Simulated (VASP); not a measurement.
# CuO (P-6m2) in VASP: further runs

The runs below take CuO through relaxation of cell and atoms, with PBE.

All numbers are computed with VASP 6.6.1; they aren't measurements. Logs are shortened: lines on timing, memory, paths and dates and some standing lists are left out, and cuts for length are marked.

### 1 The structure

The structure is hexagonal, space group P-6m2 (No. 187). The conventional cell has a = 2.836 Å, b = 2.836 Å, c = 2.768 Å, α = 90.00°, β = 90.00°, γ = 120.00°. Cu (site symmetry -6m2) is surrounded by 6 O at 2.14 Å. Around O (site symmetry -6m2) lie 6 Cu at 2.14 Å.

Measurements of this composition are mostly on another form, of space group No. 15.

### 2 Relaxation of cell and atoms, PBE

File INCAR:

```
PREC = Accurate
ENCUT = 480
EDIFF = 1E-7
ISMEAR = -1
SIGMA = 0.05
LREAL = F
LASPH = T
NELM = 60
ALGO = Normal
ISIF = 3
LWAVE = F
LCHARG = F
GGA = PE
IBRION = 2
NSW = 60
EDIFFG = -0.02
```

File KPOINTS:

```
regular mesh
0
Gamma
  11 11 10
```

File POSCAR:

```
CuO
1.0
    2.8363251100      0.0000000000      0.0000000000
   -1.4181625500      2.4563296000      0.0000000000
    0.0000000000      0.0000000000      2.7681127800
Cu O
1 1
Direct
    0.0000000000      0.0000000000      0.0000000000
    0.6666666667      0.3333333333      0.5000000000
```

Potentials or basis: VASP PAW PBE potentials, release 64 (Cu, O_s).

On the command line:

```sh
cat potpaw_PBE.64/Cu/POTCAR potpaw_PBE.64/O_s/POTCAR > POTCAR
mpirun -np 1 vasp_std > vasp.out
```

OUTCAR:

```text
PREC = Accurate
   ENCUT = 480
   EDIFF = 1E-7
   ISMEAR = -1
   LREAL = F
   LASPH = T
   NELM = 60
   ISIF = 3
   GGA = PE
   IBRION = 2
   NSW = 60
   EDIFFG = -0.02

 ion  position               nearest neighbor table
   1  0.000  0.000  0.000-   2 2.14   2 2.14   2 2.14   2 2.14   2 2.14   2 2.14
   2  0.667  0.333  0.500-   1 2.14   1 2.14   1 2.14   1 2.14   1 2.14   1 2.14

  LATTYP: Found a hexagonal cell.
 ALAT       =     2.8363251100
 C/A-ratio  =     0.9759504544

  Lattice vectors:

 A1 = (   2.8363251100,   0.0000000000,   0.0000000000)
 A2 = (  -1.4181625500,   2.4563296000,   0.0000000000)
 A3 = (   0.0000000000,   0.0000000000,   2.7681127800)

Analysis of symmetry for initial positions (statically):
=====================================================================
 Subroutine PRICEL returns:
 Original cell was already a primitive cell.

 Routine SETGRP: Setting up the symmetry group for a
 hexagonal supercell.

 Subroutine GETGRP returns: Found 12 space group operations
 (whereof 12 operations were pure point group operations)
 out of a pool of 24 trial point group operations.

The static configuration has the point symmetry D_3h.

Analysis of symmetry for dynamics (positions and initial velocities):
=====================================================================
 Subroutine PRICEL returns:
 Original cell was already a primitive cell.

 Routine SETGRP: Setting up the symmetry group for a
 hexagonal supercell.

 Subroutine GETGRP returns: Found 12 space group operations
 (whereof 12 operations were pure point group operations)
 out of a pool of 24 trial point group operations.

The dynamic configuration has the point symmetry D_3h.

 Subroutine INISYM returns: Found 12 space group operations
 (whereof 12 operations are pure point group operations),
 and found     1 'primitive' translations

----------------------------------------------------------------------------------------

                                     Primitive cell

  volume of cell :      19.2853

  direct lattice vectors                    reciprocal lattice vectors
     2.836325110  0.000000000  0.000000000     0.352568892  0.203555744  0.000000000
    -1.418162550  2.456329600  0.000000000     0.000000000  0.407111489  0.000000000
     0.000000000  0.000000000  2.768112780     0.000000000  0.000000000  0.361256957

  length of vectors
     2.836325110  2.836325109  2.768112780     0.407111488  0.407111489  0.361256957

[... 103 lines left out ...]
  Thomas-Fermi vector in A             =   2.671540
   LORBIT       =      0    0 simple, 1 ext, 2 COOP (PROOUT), +10 PAW based schemes
   GGA     = PE    functional components
   LHFCALC =     F    Hartree Fock is set to
   AEXX    =    0.0000 exact exchange contribution
   IVDW    =     0    specifies the selected vdW correction
   LEPSILON=     F    determine dielectric tensor
   LRPA    =     F    only Hartree local field effects (RPA)
 conjugate gradient relaxation of ions
 non-spin polarized calculation
  energy-cutoff  :      480.00
  volume of cell :       19.29
 maximum number of plane-waves:       478
   NGX = 11   NGY = 11   NGZ =  9

--------------------------------------- Ionic step        1  -------------------------------------------

 number of electron      16.9999998 magnetization

 Free energy of the ion-electron system (eV)
  ---------------------------------------------------
  ext. energy  EPLUGINS =         0.00000000
  ---------------------------------------------------
  free energy    TOTEN  =        -9.14815996 eV

  energy without entropy =       -9.12443019  energy(sigma->0) =       -9.13629508

------------------------ aborting loop because EDIFF is reached ----------------------------------------

  FORCE on cell =-STRESS in cart. coord.  units (eV):
  Direction    XX          YY          ZZ          XY          YZ          ZX
  --------------------------------------------------------------------------------------
  -------------------------------------------------------------------------------------
  Total        0.3601427      0.3601427     -0.8792967      0.0000000      0.0000000     -0.0000000
  in kB       29.9198028     29.9198028    -73.0498957      0.0000001      0.0000000     -0.0000000
  external PRESSURE =      -4.4034300 kB  Pullay stress =       0.0000000 kB
[... 131 lines left out ...]
--------------------------------------- Ionic step        5  -------------------------------------------

 number of electron      17.0000012 magnetization

 Free energy of the ion-electron system (eV)
  ---------------------------------------------------
  ext. energy  EPLUGINS =         0.00000000
  ---------------------------------------------------
  free energy    TOTEN  =        -9.16695991 eV

  energy without entropy =       -9.14326116  energy(sigma->0) =       -9.15511053

 E-fermi :   6.0038     XC(G=0): -12.3090

 val. band max:        6.0037059973   @ k =   0.0909   0.0909   0.5000
 cond. band min:       6.0107787025   @ k =   0.2727   0.1818   0.3000
 fundamental gap:      0.0070727052
 Fermi energy:         6.0038289062

 k-point     1 :       0.0000    0.0000    0.0000
  band No.  band energies     occupation
      1     -13.2281      2.00000
      2       2.2742      2.00000
      3       2.2742      2.00000
      4       2.8387      2.00000
      5       3.7409      2.00000
      6       4.2998      2.00000
      7       4.2998      2.00000
      8       5.8860      1.82684
      9       5.8860      1.82684
     10       7.0966      0.00000
     11      21.5988      0.00000
     12      21.9321      0.00000
[... 331 lines left out ...]
 k-point    24 :       0.1818    0.0909    0.1000
  band No.  band energies     occupation
      1     -12.6643      2.00000
      2       0.7657      2.00000
      3       2.2736      2.00000
      4       2.4702      2.00000
      5       3.2901      2.00000
      6       4.1725      2.00000
      7       4.8373      2.00000
      8       5.2706      2.00000
      9       5.5721      1.99964
     10      10.1248      0.00000
     11      17.8759      0.00000
     12      21.4355      0.00000

 [... further k-points ...]

------------------------ aborting loop because EDIFF is reached ----------------------------------------

  FORCE on cell =-STRESS in cart. coord.  units (eV):
  Direction    XX          YY          ZZ          XY          YZ          ZX
  --------------------------------------------------------------------------------------
  -------------------------------------------------------------------------------------
  Total        0.0039274      0.0039274     -0.0180730      0.0000000      0.0000000      0.0000000
  in kB        0.3247130      0.3247130     -1.4942517      0.0000000      0.0000000      0.0000000
  external PRESSURE =      -0.2816086 kB  Pullay stress =       0.0000000 kB
[... 17 lines left out ...]
  FREE ENERGIE OF THE ION-ELECTRON SYSTEM (eV)
  ---------------------------------------------------
  free  energy   TOTEN  =        -9.1669599070 eV

  energy  without entropy=       -9.1432611579  energy(sigma->0) =       -9.15511053

 reached required accuracy - stopping structural energy minimisation
```

OSZICAR:

```text
N       E                     dE             d eps       ncg     rms          rms(c)
DAV:   1     0.969337890956E+02    0.96934E+02   -0.83903E+03  2408   0.205E+03
DAV:   2    -0.759788531400E+01   -0.10453E+03   -0.95636E+02  2312   0.339E+02
DAV:   3    -0.121284169509E+02   -0.45305E+01   -0.42142E+01  2840   0.880E+01
[... 48 lines left out ...]
DAV:   5    -0.916696272706E+01    0.88804E-04   -0.10174E-04  3496   0.327E-01    0.260E-02
DAV:   6    -0.916696035408E+01    0.23730E-05   -0.13411E-05  2676   0.599E-02    0.142E-02
DAV:   7    -0.916696015726E+01    0.19683E-06   -0.51124E-07  2580   0.104E-02    0.848E-03
DAV:   8    -0.916695992487E+01    0.23238E-06   -0.33717E-07  2808   0.172E-02    0.224E-03
DAV:   9    -0.916695990704E+01    0.17835E-07   -0.44895E-08  1212   0.267E-03
   5 F= -.91669599E+01 E0= -.91551105E+01  d E =-.117216E-02
```

Wall time 25 s (1 thread of Intel Xeon 6975P-C (Granite Rapids), shared host); peak memory 0.14 GiB.

What came out:

* Free energy: -9.1670 eV
* Relaxed volume: 9.69 Å³/atom
* Relaxed cell: a = 2.884 Å, b = 2.884 Å, c = 2.691 Å, α = 90.00°, β = 90.00°, γ = 120.00°
* Space group after relaxing (to 0.05 Å): P-6m2 (No. 187)
* Energy gained by relaxing: 9.4 meV/atom
* Ionic steps: 5
* Pressure after relaxing: 0.0 GPa
* Band gap on the k mesh: none (metal or under the smearing width)

Stress tensor (GPa, compression positive):
```
 0.03  0.00  0.00
 0.00  0.03  0.00
 0.00  0.00 -0.15
```

The path:
```
step  energy change (eV)  largest force (eV/Å)  pressure (GPa)  volume (Å³)
   1              0.0000                0.0000           -0.44        19.29
   2             -0.0162                0.0000            1.10        19.21
   3             -0.0176                0.0000            1.74        19.17
   4             -0.0185                0.0000           -0.84        19.48
   5             -0.0188                0.0000           -0.03        19.38
```

Final structure:
```
Cu O
1.0
     2.88374    0.00000    0.00000
    -1.44187    2.49740    0.00000
     0.00000    0.00000    2.69075
Cu O
1 1
Direct
  0.00000 0.00000 0.00000
  0.66667 0.33333 0.50000
```

Caveat: an odd number of electrons without spin polarisation forces a metal; a magnetic or distorted state may lie lower; the run has no spin polarisation; semilocal functionals often make such compounds metallic where correlation or magnetic order opens a gap, which also shifts bond lengths. With open d or f shells a metallic result of PBE can be an artefact of self-interaction; +U or a hybrid may open a gap.

### 3 Relaxation of cell and atoms, PBE

File INCAR:

```
SYSTEM = CuO
ALGO = Fast
EDIFF = 1E-6
EDIFFG = -0.02
ENCUT = 600
GGA = PE
IBRION = 2
ISIF = 3
ISMEAR = -1
LASPH = .TRUE.
LCHARG = .FALSE.
LREAL = .FALSE.
LWAVE = .FALSE.
NELM = 60
NSW = 40
PREC = Accurate
SIGMA = 0.05
```

File KPOINTS:

```
k-points
0
G
  11 11 10
  0 0 0
```

POSCAR is that of step 2.

Potentials or basis: VASP PAW PBE potentials, release 54 (Cu, O).

On the command line:

```sh
cat potpaw_PBE.54/Cu/POTCAR potpaw_PBE.54/O/POTCAR > POTCAR
mpirun -np 1 vasp_std > vasp.out
```

Run time: 30 s. Hardware: 1 thread of Intel Xeon 6975P-C (Granite Rapids), shared host; peak memory 0.16 GiB.

The run converged. Its results:

```
Free energy                            : -9.1717 eV
Relaxed volume                         : 9.70 Å³/atom
Relaxed cell                           : a = 2.886 Å, b = 2.886 Å, c = 2.689 Å, α = 90.00°, β = 90.00°, γ = 120.00°
Space group after relaxing (to 0.05 Å) : P-6m2 (No. 187)
Energy gained by relaxing              : 9.7 meV/atom
Ionic steps                            : 5
Pressure after relaxing                : -0.1 GPa
Band gap on the k mesh                 : none (metal or under the smearing width)
```

Stress tensor (GPa, compression positive):
```
-0.08  0.00  0.00
 0.00 -0.08  0.00
 0.00  0.00 -0.22
```

Step by step:
| step | energy change (eV) | largest force (eV/Å) | pressure (GPa) | volume (Å³) |
| --- | --- | --- | --- | --- |
| 1 | 0.0000 | 0.0000 | -0.08 | 19.29 |
| 2 | -0.0167 | 0.0000 | 1.14 | 19.27 |
| 3 | -0.0188 | 0.0000 | 1.49 | 19.25 |
| 4 | -0.0190 | 0.0000 | -1.07 | 19.53 |
| 5 | -0.0194 | 0.0000 | -0.13 | 19.40 |

Final structure:
```
CELL_PARAMETERS angstrom
2.88594 0.00000 0.00000
-1.44297 2.49930 0.00000
0.00000 0.00000 2.68902
ATOMIC_POSITIONS crystal
Cu 0.00000 0.00000 0.00000
O 0.66667 0.33333 0.50000
```

Levels at points of the mesh, in eV from the Fermi level:
```
           k point  band 6  band 7  band 8  band 9  band 10  band 11  band 12
(0.00, 0.00, 0.00)   -1.70   -1.70   -0.12   -0.12     1.09    15.57    15.87
(0.00, 0.00, 0.50)   -2.14   -1.32   -0.23   -0.23     7.30     7.40    20.49
```

Caveat: an odd number of electrons without spin polarisation forces a metal; a magnetic or distorted state may lie lower; the run has no spin polarisation; semilocal functionals often make such compounds metallic where correlation or magnetic order opens a gap, which also shifts bond lengths. With open d or f shells a metallic result of PBE can be an artefact of self-interaction; +U or a hybrid may open a gap.

### 4 Relaxation of cell and atoms, PBE

File INCAR:

```
SYSTEM = CuO
PREC     = Accurate       ! precision mode
ENCUT    = 580            ! plane-wave cutoff, eV
EDIFF    = 1E-6           ! SCF threshold, eV
ISMEAR   = -1             ! smearing method
SIGMA    = 0.05           ! smearing width, eV
LREAL    = .False.        ! projectors in reciprocal space
LASPH    = .True.         ! aspherical terms in the spheres
NELM     = 80             ! most SCF steps
ALGO     = Normal         ! electronic algorithm
ISIF     = 3              ! what is computed and relaxed
LWAVE    = .False.        ! write WAVECAR
LCHARG   = .False.        ! write CHGCAR
GGA      = PE             ! functional
IBRION   = 2              ! ionic algorithm
NSW      = 40             ! ionic steps
EDIFFG   = -0.02          ! ionic threshold
```

File KPOINTS:

```
regular mesh
0
Gamma
  11 11 10
  0 0 0
```

POSCAR is that of step 3.

On the command line:

```sh
cat potpaw_PBE.54/Cu/POTCAR potpaw_PBE.54/O/POTCAR > POTCAR
mpirun -np 1 vasp_std > vasp.out
```

Wall time 27 s (1 thread of Intel Xeon 6975P-C (Granite Rapids), shared host); peak memory 0.16 GiB.

It converged, with:

```yaml
Free_energy: -9.1712 eV
Relaxed_volume: 9.70 Å³/atom
Relaxed_cell: a = 2.887 Å, b = 2.887 Å, c = 2.688 Å, α = 90.00°, β = 90.00°, γ = 120.00°
Space_group_after_relaxing_to_0.05_Å: P-6m2 (No. 187)
Energy_gained_by_relaxing: 9.7 meV/atom
Ionic_steps: 5
Pressure_after_relaxing: 0.1 GPa
Band_gap_on_the_k_mesh: none (metal or under the smearing width)
```

The path:
| step | energy change (eV) | largest force (eV/Å) | pressure (GPa) | volume (Å³) |
| --- | --- | --- | --- | --- |
| 1 | 0.0000 | 0.0000 | -0.45 | 19.29 |
| 2 | -0.0163 | 0.0000 | 1.26 | 19.20 |
| 3 | -0.0178 | 0.0000 | 2.09 | 19.17 |
| 4 | -0.0190 | 0.0000 | -0.91 | 19.53 |
| 5 | -0.0194 | 0.0000 | 0.09 | 19.41 |

Final structure:
```
Cu O
1.0
     2.88730    0.00000    0.00000
    -1.44365    2.50047    0.00000
     0.00000    0.00000    2.68812
Cu O
1 1
Direct
  0.00000 0.00000 0.00000
  0.66667 0.33333 0.50000
```

Levels at points of the mesh, in eV from the Fermi level:
| k point | band 7 | band 8 | band 9 | band 10 | band 11 | band 12 |
| --- | --- | --- | --- | --- | --- | --- |
| (0.00, 0.00, 0.00) | -1.70 | -0.12 | -0.12 | 1.08 | 15.58 | 15.86 |
| (0.00, 0.00, 0.50) | -1.32 | -0.23 | -0.23 | 7.29 | 7.40 | 20.48 |

Caveat: an odd number of electrons without spin polarisation forces a metal; a magnetic or distorted state may lie lower; the run has no spin polarisation; semilocal functionals often make such compounds metallic where correlation or magnetic order opens a gap, which also shifts bond lengths. With open d or f shells a metallic result of PBE can be an artefact of self-interaction; +U or a hybrid may open a gap.

### 5 The runs side by side

```tsv
potentials or basis	cutoff (eV)	gap on the mesh (eV)	pressure (GPa)	relaxed volume (Å³/atom)
VASP PAW PBE potentials, release 64 (Cu, O_s)	480	none	0.0	9.69
VASP PAW PBE potentials, release 54 (Cu, O)	600	none	-0.1	9.70
VASP PAW PBE potentials, release 54 (Cu, O)	580	none	0.1	9.70
```

Alike in all rows: task relaxation of cell and atoms; level PBE; no spin polarisation; cell relaxed; k mesh 11 × 11 × 10; smearing fermi-dirac 0.05 eV.

Caveats: an odd number of electrons without spin polarisation forces a metal; a magnetic or distorted state may lie lower; the run has no spin polarisation; semilocal functionals often make such compounds metallic where correlation or magnetic order opens a gap, which also shifts bond lengths.

Total energies depend on the potentials used, so only differences within one code and one set of settings carry meaning.
